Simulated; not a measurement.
**rocksalt-structured LuTe**

Computed with an electronic-structure code (plane waves, PAW, 420 eV cutoff): HSE06, scalar-relativistic, no spin polarisation, 6×6×6 k-mesh, Gaussian smearing of 0.05 eV. The datasets are the program's generated set soft_2.

```
Lu Te
1.0
     0.00000    3.01281    3.01281
     3.01281    0.00000    3.01281
     3.01281    3.01281    0.00000
Lu Te
1 1
Direct
  0.50000 0.50000 0.50000
  0.00000 0.00000 0.00000
```

The start was a prototype's sites filled with these elements; the Crystallography Open Database holds the compound in this structure.

The volume is at zero pressure for this level.

The cell has space group Fm-3m (read at 0.01 Å). In it the stress is 0.00, 0.00, 0.00, 0.00, 0.00, 0.00 GPa and the largest force component 0.000 eV/Å. Each change below starts from this cell, without further relaxation. Stress is in GPa, positive in compression, in the order xx, yy, zz, yz, xz, xy; energies are counted from the cell above and are free energies with the smearing's entropy, which match forces and stress in a metal.

Task: One atom was moved along a Cartesian axis, and these forces appeared. Which atom, and about how far?
| atom | Fx (eV/Å) | Fy | Fz |
| --- | --- | --- | --- |
| Lu1 | 0.000 | -0.501 | 0.000 |
| Te2 | 0.000 | 0.501 | 0.000 |

Result: Atom 1 (Lu) is moved by 0.08 Å along y; the energy changes by 19.9 meV per cell. Moving the other atom the opposite way is the same thing.

Task: A single strain component, atoms carried along, gave the stress 0.00, 0.00, 0.00, 0.00, 0.00, -0.12. Which component, and about how large?

Result: An engineering strain of 1 % in xy; the energy changes by 0.2 meV per cell.

These numbers lack spin–orbit coupling. The cell is a metal with an odd number of electrons, and spin polarisation wasn't tried. Pressures of hybrids are less tightly converged. For a metal under a hybrid functional this mesh is coarse.

Cost: 3 timed runs behind this (HSE06 single point; inputs of 2 atoms) took 43 s to 3 min of wall time each, on 4 threads of Intel Xeon Platinum 8259CL (Skylake/Cascade Lake). Launch command: `dft run input.yaml --threads 4 --pin off --max-ram 8192MiB --backend cpu --events-out ev --progress --plain --runs-dir out`. The hosts were shared with other jobs. The program was a development build.
